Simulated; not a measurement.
## Stack of 1T-CoCl2 under 1T-TiSSe, unshifted in a perpendicular field

Wanted: the out-of-plane response of the stack of 1T-CoCl2 under 1T-TiSSe, unshifted. A positive field points along +c.

Calculated with an electronic-structure code; plane-wave DFT, PBE+U-D3(BJ), built-in PAW.

Report form: the programs' logs are mostly left out.

## Step 1: Set-up

The cell holds 6 atoms: 2 Cl, 1 Co, 1 Se, 1 Ti and 1 S. Cell: a = 3.508 Å, b = 3.507 Å, c = 47.374 Å, α = 90.0°, β = 90.0°, γ = 120.0°. Regions: layer 1: 1T-CoCl2, 3 atoms (2 Cl and 1 Co); layer 2: 1T-TiSSe, 3 atoms (1 Se, 1 Ti and 1 S). Vacuum lies along c.

Coordinates:

```cif
data_structure
_symmetry_space_group_name_H-M 'P 1'
_symmetry_Int_Tables_number 1
_cell_length_a 3.5075
_cell_length_b 3.5075
_cell_length_c 47.3736
_cell_angle_alpha 90.000
_cell_angle_beta 90.000
_cell_angle_gamma 120.000
_cell_volume 504.73
loop_
_atom_site_label
_atom_site_type_symbol
_atom_site_fract_x
_atom_site_fract_y
_atom_site_fract_z
_atom_site_occupancy
Cl1 Cl 0.66667 0.33333 0.41373 1
Co2 Co 0.00000 0.00000 0.43293 1
Cl3 Cl 0.33333 0.66667 0.45212 1
Se4 Se 0.66667 0.33333 0.51756 1
Ti5 Ti 0.00000 0.00000 0.55443 1
S6 S 0.33333 0.66667 0.58627 1
```

## Step 2: Relaxing the slab

The starting cell is a guess, so the in-plane lattice and the atoms are relaxed first, with the slab cut off from its images along the normal.

Contents of input.yaml:

```yaml
crystal:
  lattice:
    - [3.5075, 0.0, 0.0]
    - [-1.75375, 3.0375841038, 0.0]
    - [0.0, 0.0, 47.3735681671]
  atoms:
    - { symbol: Cl, position: [0.6666666667, 0.3333333333, 0.413732821] }
    - { symbol: Co, position: [0.0, 0.0, 0.4329287227], spin: 3.0 }
    - { symbol: Cl, position: [0.3333333333, 0.6666666667, 0.4521246245] }
    - { symbol: Se, position: [0.6666666667, 0.3333333333, 0.5175619584] }
    - { symbol: Ti, position: [0.0, 0.0, 0.5544292901] }
    - { symbol: S, position: [0.3333333333, 0.6666666667, 0.586267179] }
  periodic: [true, true, false]
magnetization:
  spin_polarized: true
kpoints:
  mp_grid: { grid: [12, 12, 1] }
hamiltonian:
  xc: pbe
  dispersion: d3bj
  hubbard: { sites: [{ species: Co, l: d, u_eff: 4.0 }] }
scf:
  occupations: { method: fermi_dirac, width: 0.05 }
  convergence: { dr2_threshold: 1.0e-09 }
relax:
  f_tol: 0.004
  max_steps: 90
  cell: {}
output:
  write_potential: true
  write_density: true
  volumetric_format: npy
```

Launch:

```
$ dft run input.yaml --threads 4 --pin off --max-ram 6144MiB --backend cpu --events-out ev --progress --plain --runs-dir out
```

Run time: 8.1 min. Hardware: 4 threads of Arm Neoverse V1, shared host; peak memory 3.7 GiB; 32 min of CPU time.

Relaxation path:

| step | energy less that of the first step (eV) | largest force component (eV/Å) | volume (Å³) |
| --- | --- | --- | --- |
| 1 | 0.0000 | 5.0284 | 504.73 |
| 2 | -1.7230 | 2.4500 | 506.44 |
| 3 | -2.3114 | 0.8360 | 499.74 |
| 4 | -2.3802 | 0.1255 | 502.00 |
| 5 | -2.3831 | 0.0306 | 499.65 |
| 6 | -2.3833 | 0.0164 | 499.41 |
| 7 | -2.3834 | 0.0090 | 499.44 |
| 8 | -2.3834 | 0.0007 | 499.18 |
| 9* | -2.3831 | 0.0007 | 499.18 |
| 9* | -2.3831 | 0.0007 | 499.18 |

Relaxation steps marked * repeat the geometry before them on a plane-wave basis chosen anew for their cell, so energy and pressure can jump there.

```csv
cell as run,before,after,change
a (Å),3.508,3.488,-0.6 %
b (Å),3.507,3.488,-0.6 %
```

The atoms that moved most (Å, along periodic axes as changes of fractional coordinates times the final cell, across vacuum about the mean position):

```
atom     dx     dy      dz  length
 Cl1  0.000  0.000  -0.630   0.630
 Se4  0.000  0.000   0.318   0.318
 Cl3  0.000  0.000   0.300   0.300
 Ti5  0.000  0.000   0.177   0.177
 Co2  0.000  0.000  -0.161   0.161
```

Final coordinates:

```xyz
6
Lattice="3.4882 0.0000 0.0000 -1.7441 3.0208 0.0000 0.0000 0.0000 47.3736" Properties=species:S:1:pos:R:3
Cl    1.7441    1.0069   18.9701
Co    0.0000    0.0000   20.3482
Cl    0.0000    2.0139   21.7191
Se    1.7441    1.0069   24.8369
Ti    0.0000    0.0000   26.4426
S     0.0000    2.0139   27.7689
```

Numbers from this step:

```yaml
energy_at_zero_smearing: -16162.1097 eV
total_moment: 3.000 μB
site_moments: 0.1147, 2.629, 0.1143, 0.001240, 0.002044, 5.87e-4 μB
```

Site moment by atom:

| atom | site moment (μB) |
| --- | --- |
| Cl1 | 0.11 |
| Co2 | 2.63 |
| Cl3 | 0.11 |
| Se4 | 0.00 |
| Ti5 | 0.00 |
| S6 | 0.00 |

The lattice constant a goes from 3.508 to 3.488 Å.

## Step 3: Atoms held, field 0

A sawtooth potential applies the field, turning back in the middle of the vacuum. With the dipole correction the typed value is the field outside the slab. The induced dipole is small, so the SCF threshold is tight.

The cell differs from the one that the last finished run ended in (c 47.374 → 26.799 Å).

Contents of input.yaml:

```yaml
crystal:
  lattice:
    - [3.4881603815, 0.0, 0.0]
    - [-1.7440801907, 3.0208355028, 0.0]
    - [0.0, 0.0, 26.7988549593]
  atoms:
    - { symbol: Cl, position: [0.6666666667, 0.3333333333, 0.3358352442], spin: 0.11 }
    - { symbol: Co, position: [0.0, 0.0, 0.3872600025], spin: 2.63 }
    - { symbol: Cl, position: [0.3333333333, 0.6666666667, 0.4384138756], spin: 0.11 }
    - { symbol: Se, position: [0.6666666667, 0.3333333333, 0.5547558812] }
    - { symbol: Ti, position: [0.0, 0.0, 0.614670878] }
    - { symbol: S, position: [0.3333333333, 0.6666666667, 0.6641647558] }
magnetization:
  spin_polarized: true
kpoints:
  mp_grid: { grid: [18, 18, 1] }
  band_path:
    path: [[0, 0, 0], [0.5, 0, 0], [0.33333333, 0.33333333, 0], [0, 0, 0]]
    npoints: 16
hamiltonian:
  xc: pbe
  dispersion: d3bj
  hubbard: { sites: [{ species: Co, l: d, u_eff: 4.0 }] }
scf:
  occupations: { method: fermi_dirac, width: 0.05 }
  convergence: { dr2_threshold: 1.0e-10 }
efield:
  axis: 3
  dipole_correction: true
  ramp_position: 0.97
  ramp_width: 0.06
  amplitude: 0
output:
  dos: { projected: true, e_range: [-6, 5] }
  bader: true
  write_potential: true
  write_density: true
  volumetric_format: npy
  elf: true
```

Wall time 3.5 min (4 threads); peak memory 4.2 GiB; 14 min of CPU time.

This step gave:

```yaml
energy_at_zero_smearing: -16162.1091 eV
site_moments: 0.1147, 2.629, 0.1143, 0.001259, 0.002032, 5.94e-4 μB
work_function_upper_face: 5.497 eV
work_function_lower_face: 5.333 eV
dipole_along_the_normal: -0.009599 e·Å
step_between_the_vacuum_levels: 0.1648 eV
```

Running mean over a fixed 2.5 Å (it still follows the layers) of the planar mean; the ramp of the sawtooth is left out. Table of electron's electrostatic potential energy less the Fermi level by z:

z (Å), electron's electrostatic potential energy less the Fermi level (eV) and a bar from the least value:
```
      3.5       5.33 ##############################
      4.0       5.33 ##############################
      4.5       5.33 ##############################
      5.0       5.33 ##############################
      5.5       5.33 ##############################
      6.0       5.32 ##############################
      6.5       5.26 #############################
      7.0       4.91 #############################
      7.5       3.41 #########################
      8.0       1.01 ###################
      8.5      -1.15 ##############
      9.0      -3.71 ########
      9.5      -6.35 ##
     10.0      -7.18 
     10.5      -7.18 
     11.0      -7.05 
     11.5      -5.23 #####
     12.0      -2.43 ###########
     12.5      -0.37 ################
     13.0       1.18 ####################
     13.5       1.72 #####################
     14.0       0.73 ###################
     14.5      -1.04 ###############
     15.0      -3.21 #########
     15.5      -5.24 #####
     16.0      -6.21 ##
     16.5      -6.83 #
     17.0      -6.95 #
     17.5      -5.55 ####
     18.0      -2.94 ##########
     18.5      -0.41 ################
     19.0       2.05 ######################
     19.5       4.19 ###########################
     20.0       5.22 #############################
     20.5       5.44 ##############################
     21.0       5.49 ##############################
     21.5       5.49 ##############################
     22.0       5.50 ##############################
     22.5       5.50 ##############################
     23.0       5.50 ##############################
     23.5       5.50 ##############################
```

The density of states has structure finer than the step of the table below, so its rows give means over 0.25 eV, whole bins alone (the curve runs from -6 to 1.99 eV). Peaks (eV: height): total -4.180: 12.6, -4.020: 12.1, -2.750: 20.3, -2.690: 17.4, 0.920: 11.5, 1.330: 27.9, 1.640: 13.7; up -5.200: 10.5, -4.180: 7.26, -4.070: 9.16, -2.770: 7.97, -2.690: 8.93, 1.330: 10.7, 1.640: 7.98; down -4.570: 8.68, -2.750: 14.7, -2.660: 12.9, 0.920: 10.7, 1.330: 17.2, 1.530: 8.90, 1.660: 10.9.

Table of density of states by energy, zero at the Fermi level; means over each step; values in states/eV a cell:

```
energy (eV)  total     up   down
      -5.75   4.97   1.88   3.09
      -5.50   2.61   1.55   1.05
      -5.25   3.77   2.88  0.888
      -5.00   3.59   2.45   1.14
      -4.75   3.71   1.94   1.76
      -4.50   7.17   1.94   5.23
      -4.25   8.43   3.62   4.81
      -4.00   8.92   4.39   4.53
      -3.75   6.36   2.81   3.55
      -3.50   5.50   2.11   3.40
      -3.25   5.07   2.06   3.00
      -3.00   8.02   3.24   4.78
      -2.75   12.1   4.94   7.16
      -2.50   4.96   4.20  0.758
      -2.25   4.44   3.56  0.880
      -2.00   3.52   2.14   1.38
      -1.75   2.73   1.40   1.33
      -1.50   2.34   1.17   1.17
      -1.25   3.11   1.55   1.57
      -1.00   2.20   1.10   1.09
      -0.75  0.800  0.422  0.378
      -0.50  0.393  0.197  0.196
      -0.25  0.273  0.136  0.136
       0.00  0.439  0.221  0.218
       0.25   1.71  0.851  0.858
       0.50   3.37   1.67   1.70
       0.75   3.11   1.10   2.02
       1.00   3.40  0.603   2.80
       1.25   9.70   3.18   6.52
       1.50   10.1   2.69   7.40
       1.75   3.01  0.923   2.09
```

Projected DOS per atom over height of the atomic layer and energy from the Fermi level. Layers: Cl Co Cl Se Ti S from below.

Values in states/eV, 22 rows by 6 columns, each cell a mean:
```
0.0 0.3 0.0 0.1 1.0 0.1
0.4 3.6 0.4 0.8 6.6 0.5
0.1 1.7 0.1 0.3 1.4 0.2
0.0 1.6 0.0 0.2 2.2 0.2
0.0 0.0 0.0 0.2 1.8 0.2
0.0 0.0 0.0 0.1 0.4 0.1
0.0 0.0 0.0 0.1 0.1 0.1
0.0 0.0 0.0 0.4 0.2 0.2
0.0 0.0 0.0 1.4 0.4 0.7
0.0 0.0 0.0 1.4 0.4 0.7
0.1 0.0 0.1 1.6 0.5 0.8
0.9 0.3 0.9 1.0 0.4 0.5
1.6 0.9 1.6 0.8 0.9 1.3
1.1 1.0 1.0 1.4 1.9 2.8
1.4 1.2 1.3 0.4 0.4 0.8
1.5 0.8 1.4 0.5 0.4 0.9
1.9 0.9 1.8 1.6 0.7 1.6
1.6 1.6 1.5 0.8 0.6 1.3
1.0 1.1 1.1 0.4 0.4 0.6
0.7 1.6 0.8 0.3 0.3 0.3
0.5 1.4 0.6 0.0 0.0 0.0
1.2 1.5 1.2 0.0 0.0 0.0
```
Columns: height of the atomic layer (Å) from 9 to 17.8 (not evenly spaced); rows upwards: energy from the Fermi level (eV) from -5.96 to 1.96.

Projected DOS per atom, spin up over height of the atomic layer and energy from the Fermi level. Layers: Cl Co Cl Se Ti S from below.

Ten even steps from '0' (0.00 states/eV) to '9' (3.58 states/eV), each cell a mean:
```
000000
000190
000010
000030
000020
000000
000000
000000
000101
000100
000201
202100
313111
101123
101001
101001
202212
101101
010000
141000
030000
020000
```
Columns: height of the atomic layer (Å) from 9 to 17.8 (not evenly spaced); rows upwards: energy from the Fermi level (eV) from -5.96 to 1.96.

Projected DOS per atom, spin down over height of the atomic layer and energy from the Fermi level. Layers: Cl Co Cl Se Ti S from below.

Ten even steps from '_' (0.00 states/eV) to '@' (3.64 states/eV), each cell a mean:
```
________..__
..@@..__%%__
__==____::__
__==____::__
________::__
____________
____________
____________
______..__..
______..____
______::__..
______..____
............
..::....::--
::::::____..
::..::____..
::..::..__::
::--::..__..
....::______
____________
..__..______
::..::______
```
Columns: height of the atomic layer (Å) from 9 to 17.8 (not evenly spaced); rows upwards: energy from the Fermi level (eV) from -5.96 to 1.96.

Deep bands are left out, so band numbers here count from the lowest band kept and differ from the log's. Electronic bands along the path, in eV, zero at the Fermi level; # counts the bands kept:

```
  point  up #16  up #17  up #18  up #19  down #13  down #14  down #15  down #16
      Γ    0.26    0.26    0.38    0.38      0.26      0.26      0.38      0.38
halfway   -1.06   -1.00    0.32    1.37     -1.09     -1.00      0.32      0.94
      M   -1.93   -1.22    0.04    1.32     -1.95     -1.23      0.04      0.88
halfway   -2.21   -1.98    0.65    1.38     -2.24     -2.03      0.65      0.87
      K   -2.39   -2.22    1.00    1.33     -2.42     -2.30      0.85      1.01
halfway   -1.75   -1.09    0.67    1.21     -1.75     -1.12      0.66      0.94
      Γ    0.26    0.26    0.38    0.38      0.26      0.26      0.38      0.38
```

Spin density in the ca plane at fractional y = 0.000, with atoms of Co and Ti within 0.2 Å of it.

Ten even steps from '0' (0.00 × 1e0 e/Å³) to '9' (6.88 × 1e0 e/Å³), each cell a mean:
```
00000015410000000000000000000000000000000000
00000000000000000000000000000000000000000000
00000000000000000000000000000000000000000000
00000000000000000000000000000000000000000000
00000000000000000000000000000000000000000000
00000000000000000000000000000000000000000000
00000000000000000000000000000000000000000000
00000001100000000000000000000000000000000000
00000029810000000000000000000000000000000000
```
Columns run along c (16.0 Å, from fractional 0.29 to 0.88 of the cell), rows up along a (3.5 Å). Atoms in or near the plane, at fractional coordinates: Co at (0.39, 0.00), Ti at (0.61, 0.00).

ELF in the ca plane at fractional y = 0.000, with atoms of Co and Ti within 0.2 Å of it. It is the smooth field of the valence electrons, not physical close to the nuclei.

Ten even steps from '0' (0.00) to '9' (0.95), each cell a mean:
```
01488410000000011126345100000000000000000000
21133212210001234323552233210000000000000000
64111135642003567641113676531000000000000000
86311367873004777763236788753100000000000000
87411378874015777764236888763100000000000000
75211257763004677752115787642000000000000000
42111123431001356521221355320000000000000000
11256311100000122125664111100000000000000000
01499510000000001025125100000000000000000000
```
Columns run along c (16.0 Å, from fractional 0.34 to 0.94 of the cell), rows up along a (3.5 Å). Atoms in or near the plane, at fractional coordinates: Co at (0.39, 0.00), Ti at (0.61, 0.00).

Electrostatic potential energy in the ca plane at fractional y = 0.000, with atoms of Co and Ti within 0.2 Å of it. With pseudopotentials it is smooth inside the atoms' cores, unlike the true potential.

Ten even steps from '0' (-40 eV) to '9' (6 eV), each cell a mean:
```
86100058999999999841002689999999999999999999
98521478999999999874225789999999999999999999
88877888999999988887778889999999999999999999
88999988899999887888888888999999999999999999
88999988899999877789998888999999999999999999
88888888899999988888888888999999999999999999
98755789999999999886457889999999999999999999
87200278999999999862003789999999999999999999
85000058999999999840001689999999999999999999
```
Columns run along c (16.0 Å, from fractional 0.34 to 0.94 of the cell; values clipped at the 3rd and 97th percentile), rows up along a (3.5 Å). Atoms in or near the plane, at fractional coordinates: Co at (0.39, 0.00), Ti at (0.61, 0.00).

The work function of the upper face is 5.50 eV.

## Step 4: Single point, field 0.03 V/Å

input.yaml: that of step 3 with these lines changed.

```diff
@@ -31,6 +31,4 @@
   ramp_width: 0.06
-  amplitude: 0
+  amplitude: 0.03
 output:
-  dos: { projected: true, e_range: [-6, 5] }
-  bader: true
   write_potential: true
@@ -38,2 +36 @@
   volumetric_format: npy
-  elf: true
```

Elapsed: 3.6 min, on 4 threads; peak memory 4.2 GiB; 14 min of CPU time.

The dipole is 0.00628 e·Å, 0.0159 e·Å from its value without field.

## Step 5: Atoms held, field -0.03 V/Å

input.yaml: that of step 4 with these lines changed.

```diff
@@ -31,3 +31,3 @@
   ramp_width: 0.06
-  amplitude: 0.03
+  amplitude: -0.03
 output:
```

It took 3.6 min on 4 threads; peak memory 4.2 GiB; 14 min of CPU time.

The dipole is -0.0255 e·Å, -0.0159 e·Å from its value without field.

## Step 6: Atoms held, field 0.15 V/Å

input.yaml: that of step 5 with these lines changed.

```diff
@@ -29,5 +29,5 @@
   dipole_correction: true
-  ramp_position: 0.97
-  ramp_width: 0.06
-  amplitude: -0.03
+  ramp_position: 0.9534
+  ramp_width: 0.0944
+  amplitude: 0.15
 output:
```

It took 3.7 min on 4 threads; peak memory 4.2 GiB.

The dipole is 0.0698 e·Å, 0.0794 e·Å from its value without field.

## Step 7: Atoms held, field 0.25 V/Å

input.yaml: that of step 6 with these lines changed.

```diff
@@ -31,3 +31,3 @@
   ramp_width: 0.0944
-  amplitude: 0.15
+  amplitude: 0.25
 output:
```

The job ended after 3.7 min (4 threads; peak memory 4.2 GiB).

The dipole is 0.123 e·Å, 0.132 e·Å from its value without field.

## Step 8: Atoms held, field -0.25 V/Å

input.yaml: that of step 7 with these lines changed.

```diff
@@ -31,4 +31,6 @@
   ramp_width: 0.0944
-  amplitude: 0.25
+  amplitude: -0.25
 output:
+  dos: { projected: true, e_range: [-6, 5] }
+  bader: true
   write_potential: true
@@ -36 +38,2 @@
   volumetric_format: npy
+  elf: true
```

It took 3.6 min on 4 threads; peak memory 4.3 GiB; 14 min of CPU time.

The dipole is -0.142 e·Å, -0.132 e·Å from its value without field.

## Step 9: Response, atoms held

This step: plane-wave DFT, PBE+U-D3(BJ), built-in PAW; response to a field along the normal, atoms held.

The dipoles give the slope, and the difference of two potentials shows where the field is screened.

This step gave:

```
equivalent conductor thickness p/(ε₀AE) : 9.089 Å
distance between the outer atoms        : 8.799 Å
```

[end of part 1 of 2]

[Logs are printed without paths, hosts, clocks, repeated set-up lines and the standing remarks that a program may print on its own settings, such as how far it seeks lower states.]

[Hosts, paths, dates, database ids (printed as entryN), source tags and the programs' standing remarks are cut or masked in the printed files.]

[Maps of the electrostatic potential energy from the program leave out the sawtooth potential of an applied field or a dipole correction, so their vacuum need not be flat; planar profiles and work functions include it.]

[The density of states shown here was stored with 400 of the rows of the run's finer table, so its peaks can read low, often by over a quarter, or be missed, and its means over a window can be off by a tenth or more.]
